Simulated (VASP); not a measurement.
# ZrB3 (I4/mmm) in VASP: further runs

One crystal, ZrB3, is run at these levels: PBE; tasks: single point, relaxation of cell and atoms.

Program: VASP 6.6.1. These are calculated values, not measurements. Logs are shortened: lines on timing, memory, paths and dates and some standing lists are left out, and cuts for length are marked.

## 1. The structure

Symmetry: I4/mmm, No. 139, tetragonal system. The conventional cell has a = 3.276 Å, b = 3.276 Å, c = 7.755 Å, α = 90.00°, β = 90.00°, γ = 90.00°. Zr (site symmetry 4/mmm) has 12 B at 2.32 to 2.54 Å as nearest neighbours. B (site symmetry 4/mmm) has 4 Zr at 2.32 Å and 8 B at 2.54 Å as nearest neighbours. B (site symmetry -4m2) has 8 B at 2.32 to 2.54 Å and 4 Zr at 2.54 Å as nearest neighbours.

The cell was built by a generator and needn't be a form met in nature.

## 2. Single point, PBE

INCAR reads:

```
PREC = Accurate
ENCUT = 520
EDIFF = 1E-6
ISMEAR = 0
SIGMA = 0.1
LREAL = F
LASPH = T
NELM = 100
ALGO = Fast
ISIF = 2
LWAVE = F
LCHARG = T
GGA = PE
LELF = T
LVHAR = T
NBANDS = 18
```

KPOINTS reads:

```
regular mesh
0
Gamma
  8 8 8
```

POSCAR reads:

```
ZrB3
1.0
   -1.6379310965      1.6379310965      3.8774094863
    1.6379310965     -1.6379310965      3.8774094863
    1.6379310965      1.6379310965     -3.8774094863
Zr B
1 3
Direct
    0.0000000000      0.0000000000      0.0000000000
    0.5000000000      0.5000000000      0.0000000000
    0.2500000000      0.7500000000      0.5000000000
    0.7500000000      0.2500000000      0.5000000000
```

Potentials or basis: VASP PAW PBE potentials, release 64 (Zr_sv, B).

On the command line:

```sh
$ cat potpaw_PBE.64/Zr_sv/POTCAR potpaw_PBE.64/B/POTCAR > POTCAR
$ mpirun -np 1 vasp_std > vasp.out
```

OUTCAR:

```text
PREC = Accurate
   ENCUT = 520
   EDIFF = 1E-6
   ISMEAR = 0
   LREAL = F
   LASPH = T
   NELM = 100
   ISIF = 2
   GGA = PE

 ion  position               nearest neighbor table
   1  0.000  0.000  0.000-   2 2.32   2 2.32   2 2.32   2 2.32   4 2.54   3 2.54   4 2.54   3 2.54
                             4 2.54   4 2.54   3 2.54   3 2.54
   2  0.500  0.500  0.000-   1 2.32   1 2.32   1 2.32   1 2.32
   3  0.250  0.750  0.500-   1 2.54   1 2.54   1 2.54   1 2.54
   4  0.750  0.250  0.500-   1 2.54   1 2.54   1 2.54   1 2.54

  LATTYP: Found a body centered tetragonal cell.
 ALAT       =     3.2758621930
 C/A-ratio  =     2.3672604388

  Lattice vectors:

 A1 = (  -1.6379310965,   1.6379310965,   3.8774094863)
 A2 = (   1.6379310965,  -1.6379310965,   3.8774094863)
 A3 = (   1.6379310965,   1.6379310965,  -3.8774094863)

Analysis of symmetry for initial positions (statically):
=====================================================================
 Subroutine PRICEL returns:
 Original cell was already a primitive cell.

 Routine SETGRP: Setting up the symmetry group for a
 body centered tetragonal supercell.

 Subroutine GETGRP returns: Found 16 space group operations
 (whereof 16 operations were pure point group operations)
 out of a pool of 16 trial point group operations.

The static configuration has the point symmetry D_4h.

Analysis of symmetry for dynamics (positions and initial velocities):
=====================================================================
 Subroutine PRICEL returns:
 Original cell was already a primitive cell.

 Routine SETGRP: Setting up the symmetry group for a
 body centered tetragonal supercell.

 Subroutine GETGRP returns: Found 16 space group operations
 (whereof 16 operations were pure point group operations)
 out of a pool of 16 trial point group operations.

The dynamic configuration has the point symmetry D_4h.

 Subroutine INISYM returns: Found 16 space group operations
 (whereof 16 operations are pure point group operations),
 and found     1 'primitive' translations

----------------------------------------------------------------------------------------

                                     Primitive cell

  volume of cell :      41.6095

[... 92 lines left out ...]
   EDIFF  = 0.1E-05   stopping-criterion for ELM
   LREAL  =      F    real-space projection
   EDIFFG = 0.1E-04   stopping-criterion for IOM
   NSW    =      0    number of steps for IOM
   IBRION =     -1    ionic relax: 0-MD 1-quasi-New 2-CG
   NFREE  =      0    steps in history (QN), initial steepest desc. (CG)
   ISIF   =      2    stress and relaxation
   ISYM   =      2    0-nonsym 1-usesym 2-fastsym
   POTIM  = 0.5000    time-step for ionic-motion
   TEBEG  =    0.0;   TEEND  =   0.0 temperature during run
   PSTRESS=    0.0 pullay stress
   NELECT =      21.0000    total number of electrons
   NUPDOWN=      -1.0000    fix difference up-down
   EMIN   =  10.00;   EMAX   =-10.00  energy-range for DOS
   EFERMI =   0.00;   METHOD = LEGACY
   ISMEAR =     0;   SIGMA  =   0.10  broadening in eV -4-tet -1-fermi 0-gaus
   EFERMI_NEDOS =   21; number of points for ismear=-14 and -15
   IALGO  =     68    algorithm
   IMIX   =      4    mixing-type and parameters
     AMIX     =   0.40;   BMIX     =  1.00
     AMIX_MAG =   1.60;   BMIX_MAG =  1.00
  volume/ion in A,a.u.               =      10.40        70.20
  Fermi-wavevector in a.u.,A,eV,Ry     =   1.303418  2.463102 23.114908  1.698898
  Thomas-Fermi vector in A             =   2.434421
   LORBIT       =      0    0 simple, 1 ext, 2 COOP (PROOUT), +10 PAW based schemes
   GGA     = PE    functional components
   LHFCALC =     F    Hartree Fock is set to
   AEXX    =    0.0000 exact exchange contribution
   IVDW    =     0    specifies the selected vdW correction
   LEPSILON=     F    determine dielectric tensor
   LRPA    =     F    only Hartree local field effects (RPA)
 non-spin polarized calculation
 RMM-DIIS sequential band-by-band and
 Gauss-broadening in eV      SIGMA  =   0.10
  energy-cutoff  :      520.00
  volume of cell :       41.61
 maximum number of plane-waves:      1140
 NGX is ok and might be reduce to    36

 number of electron      21.0000000 magnetization

 Free energy of the ion-electron system (eV)
  ---------------------------------------------------
  ext. energy  EPLUGINS =         0.00000000
  ---------------------------------------------------
  free energy    TOTEN  =       -26.32006939 eV

  energy without entropy =      -26.31418186  energy(sigma->0) =      -26.31712562

 E-fermi :   7.8650     XC(G=0): -12.0270

 val. band max:        7.8386656420   @ k =  -0.3750  -0.3750   0.3750
 cond. band min:       7.9001997590   @ k =  -0.2500  -0.3750   0.1250
 fundamental gap:      0.0615341171
 Fermi energy:         7.8649739262

 k-point     1 :       0.0000    0.0000    0.0000
  band No.  band energies     occupation
      1     -39.1128      2.00000
      2     -17.3623      2.00000
      3     -17.1458      2.00000
      4     -17.1458      2.00000
      5      -3.4674      2.00000
      6       3.2499      2.00000
[... 481 lines left out ...]
      5       0.4198      2.00000
      6       0.4959      2.00000
[... 10 lines left out ...]
     17      15.8660      0.00000
     18      16.4609      0.00000

 [... further k-points ...]

------------------------ aborting loop because EDIFF is reached ----------------------------------------

  FORCE on cell =-STRESS in cart. coord.  units (eV):
  Direction    XX          YY          ZZ          XY          YZ          ZX
  --------------------------------------------------------------------------------------
  -------------------------------------------------------------------------------------
  Total        0.0244958      0.0244958      0.0251873      0.0000000     -0.0000000     -0.0000000
  in kB        0.9432112      0.9432112      0.9698380      0.0000000     -0.0000000     -0.0000000
  external PRESSURE =       0.9520868 kB  Pullay stress =       0.0000000 kB

 VOLUME and BASIS-vectors are now :
 -----------------------------------------------------------------------------
  energy-cutoff  :      520.00
  volume of cell :       41.61
      direct lattice vectors                 reciprocal lattice vectors
    -1.637931097  1.637931097  3.877409486     0.000000000  0.305263146  0.128952075
     1.637931097 -1.637931097  3.877409486     0.305263146  0.000000000  0.128952075
     1.637931097  1.637931097 -3.877409486     0.305263146  0.305263146  0.000000000

 POSITION                                       TOTAL-FORCE (eV/Angst)
 -----------------------------------------------------------------------------------
      0.00000      0.00000      0.00000         0.000000      0.000000     -0.000000
      0.00000      0.00000      3.87741         0.000000      0.000000     -0.000000
      1.63793      0.00000      1.93870         0.000000     -0.000000      0.000000
      0.00000      1.63793      1.93870        -0.000000     -0.000000     -0.000000
 -----------------------------------------------------------------------------------
    total drift:                               -0.000000      0.000000      0.000000

  FREE ENERGIE OF THE ION-ELECTRON SYSTEM (eV)
  ---------------------------------------------------
  free  energy   TOTEN  =       -26.3200693877 eV

  energy  without entropy=      -26.3141818596  energy(sigma->0) =      -26.31712562
```

Wall time 71 s (1 thread of AMD EPYC 9R45 (Zen 5), shared host); peak memory 0.2 GiB.

What came out:

| Item | Value |
| --- | --- |
| Free energy | -26.3201 eV |
| Pressure | 0.1 GPa |
| Band gap on the k mesh | none (metal or under the smearing width) |

## 3. Relaxation of cell and atoms, PBE

This run uses another cell than the first one, of 8.95 Å³/atom, 0.861 times its volume.

INCAR reads:

```
SYSTEM = ZrB3
ALGO = Fast
EDIFF = 1E-6
EDIFFG = -0.04
ENCUT = 600
GGA = PE
IBRION = 2
ISIF = 3
ISMEAR = 0
LASPH = .TRUE.
LCHARG = .FALSE.
LREAL = .FALSE.
LWAVE = .FALSE.
NELM = 100
NSW = 90
PREC = Accurate
SIGMA = 0.1
```

KPOINTS reads:

```
k-points
0
G
  8 8 8
  0 0 0
```

POSCAR reads:

```
ZrB3
1.0
   -1.5885788694      1.5885788694      3.5485138382
    1.5885788694     -1.5885788694      3.5485138382
    1.5885788694      1.5885788694     -3.5485138382
Zr B
1 3
Direct
    0.0000000000      0.0000000000      0.0000000000
    0.5000000000      0.5000000000      0.0000000000
    0.2500000000      0.7500000000      0.5000000000
    0.7500000000      0.2500000000      0.5000000000
```

Potentials or basis: VASP PAW PBE potentials, release 64 (Zr_sv, B).

On the command line:

```sh
$ cat potpaw_PBE.64/Zr_sv/POTCAR potpaw_PBE.64/B/POTCAR > POTCAR
$ mpirun -np 1 vasp_std > vasp.out
```

Run time: 6.9 min. Hardware: 1 thread of AMD EPYC 9R45 (Zen 5), shared host; peak memory 0.21 GiB.

Results (log left out):

```yaml
Free_energy: -26.3182 eV
Relaxed_volume: 10.39 Å³/atom
Relaxed_cell: a = 4.515 Å, b = 4.515 Å, c = 4.515 Å, α = 137.47°, β = 137.47°, γ = 61.71°
Space_group_after_relaxing_to_0.05_Å: I4/mmm (No. 139)
Energy_gained_by_relaxing: 161.8 meV/atom
Ionic_steps: 6
Pressure_after_relaxing: 0.3 GPa
Band_gap_on_the_k_mesh: none (metal or under the smearing width)
```

Step by step:
```tsv
step	energy change (eV)	largest force (eV/Å)	pressure (GPa)	volume (Å³)
1	0.0000	0.0000	36.93	35.82
2	-0.1981	0.0000	-19.95	47.61
3	-0.6071	0.0000	-1.11	41.70
4	-0.6071	0.0000	-0.56	41.57
5	-0.6447	0.0000	0.05	41.57
6	-0.6471	0.0000	0.33	41.56
```

Final structure:
```xyz
4
Lattice="-1.6373 1.6373 3.8757 1.6373 -1.6373 3.8757 1.6373 1.6373 -3.8757" Properties=species:S:1:pos:R:3 pbc="T T T"
Zr    0.0000    0.0000    0.0000
B     0.0000    0.0000    3.8757
B     1.6373    0.0000    1.9378
B     0.0000    1.6373    1.9378
```

Levels at points of the mesh, in eV from the Fermi level:
```tsv
k point	band 7	band 8	band 9	band 10	band 11	band 12	band 13	band 14
(0.00, 0.00, 0.00)	-3.02	-1.97	-1.87	-1.87	1.27	2.17	2.17	3.99
(0.50, 0.00, 0.00)	-4.58	-2.99	-2.10	-0.61	1.40	2.55	2.94	4.37
(0.50, 0.50, 0.00)	-4.78	-4.23	-2.80	-1.87	-1.57	2.92	3.81	6.19
(0.50, 0.50, 0.50)	-2.53	-1.04	-1.04	0.24	3.06	3.06	3.96	3.98
```

Caveat: the volume moved by over 15 % at a fixed basis, so the end points are rough.

## 4. Single point, PBE

This run uses another cell than the first one: it holds 8 atoms, not 4.

INCAR reads:

```
SYSTEM = ZrB3
  PREC = Accurate
  ENCUT = 520
  EDIFF = 1E-6
  ISMEAR = 0
  SIGMA = 0.1
  LREAL = .FALSE.
  LASPH = .TRUE.
  NELM = 100
  ALGO = Normal
  ISIF = 2
  LWAVE = .FALSE.
  LCHARG = .TRUE.
  GGA = PE
  LELF = .TRUE.
  LVHAR = .TRUE.
  NBANDS = 31
```

KPOINTS reads:

```
Automatic mesh
0
G
  6 6 4
  0 0 0
```

POSCAR reads:

```
ZrB3
1.0
    4.5766734706      0.0000000000      0.0000000000
   -2.2883367353      3.9635154903      0.0000000000
    0.0000000000      0.0000000000      4.1345544708
Zr B
2 6
Direct
    0.0000000000      0.0000000000      0.0000000000
    0.0000000000      0.0000000000      0.5000000000
    0.3115000000      0.3115000000      0.2500000000
    0.0000000000      0.3115000000      0.7500000000
    0.6885000000      0.0000000000      0.2500000000
    0.6885000000      0.6885000000      0.7500000000
    0.0000000000      0.6885000000      0.2500000000
    0.3115000000      0.0000000000      0.7500000000
```

On the command line:

```sh
$ cat potpaw_PBE.64/Zr_sv/POTCAR potpaw_PBE.64/B/POTCAR > POTCAR
$ mpirun -np 1 vasp_std > vasp.out
```

It took 29 s on 1 thread of AMD EPYC 9R45 (Zen 5), shared host; peak memory 0.18 GiB.

Results (log left out):

```
Free energy            : -5.9955 eV
Pressure               : 170.2 GPa
Largest force          : 14.432 eV/Å
Band gap on the k mesh : none (metal or under the smearing width)
```

Forces in eV/Å, atoms in the order of the input:
```
Zr    0.000   0.000   0.000
Zr    0.000   0.000   0.000
B     7.216  12.499   0.000
B    -7.216  12.499   0.000
B   -14.432   0.000   0.000
B    -7.216 -12.499   0.000
B     7.216 -12.499   0.000
B    14.432   0.000   0.000
```

Stress tensor (GPa, compression positive):
```
115.07   0.00   0.00
  0.00 115.07   0.00
  0.00   0.00 280.49
```

Levels at points of the mesh, in eV from the Fermi level:
| k point | band 18 | band 19 | band 20 | band 21 | band 22 | band 23 | band 24 | band 25 |
| --- | --- | --- | --- | --- | --- | --- | --- | --- |
| (0.00, 0.00, 0.00) | -2.70 | -2.70 | -0.28 | -0.28 | 1.32 | 1.32 | 1.76 | 1.76 |
| (0.50, 0.00, 0.00) | -1.54 | -1.38 | -1.31 | -0.38 | 0.00 | 1.49 | 1.67 | 1.76 |
| (0.00, 0.00, 0.50) | -4.10 | -0.97 | -0.97 | 1.50 | 1.50 | 1.50 | 1.50 | 2.70 |
| (0.50, 0.00, 0.50) | -3.94 | -2.04 | -2.04 | -1.41 | -1.41 | 3.02 | 3.02 | 3.11 |

Caveat: the k mesh is coarse (spacing up to 0.38 Å⁻¹), so the values aren't converged; the pressure on the cell as given is tens of GPa; forces of over 1 eV/Å show positions far from the minimum, so gaps and moduli don't describe the material at rest.

## 5. The runs side by side

```csv
task,cell,k mesh,cutoff (eV),mesh quality,gap on the mesh (eV),pressure (GPa)
single point,"I4/mmm, 10.4 Å³/atom",8 × 8 × 8,520,not flagged,none,0.1
relaxation of cell and atoms,relaxed,8 × 8 × 8,600,not flagged,none,0.3
single point,"P6_3/mcm, 9.37 Å³/atom",6 × 6 × 4,520,coarse,none,170.2
```

Alike in all rows: level PBE; potentials or basis VASP PAW PBE potentials, release 64 (Zr_sv, B); no spin polarisation; smearing gaussian 0.1 eV.

Caveats: some runs use coarse meshes; the volume moved by over 15 % at a fixed basis, so the end points are rough (some runs); the pressure on the cell as given is tens of GPa (some runs); forces of over 1 eV/Å show positions far from the minimum, so gaps and moduli don't describe the material at rest (some runs).

Absolute energies hang on the potentials; compare differences alone.
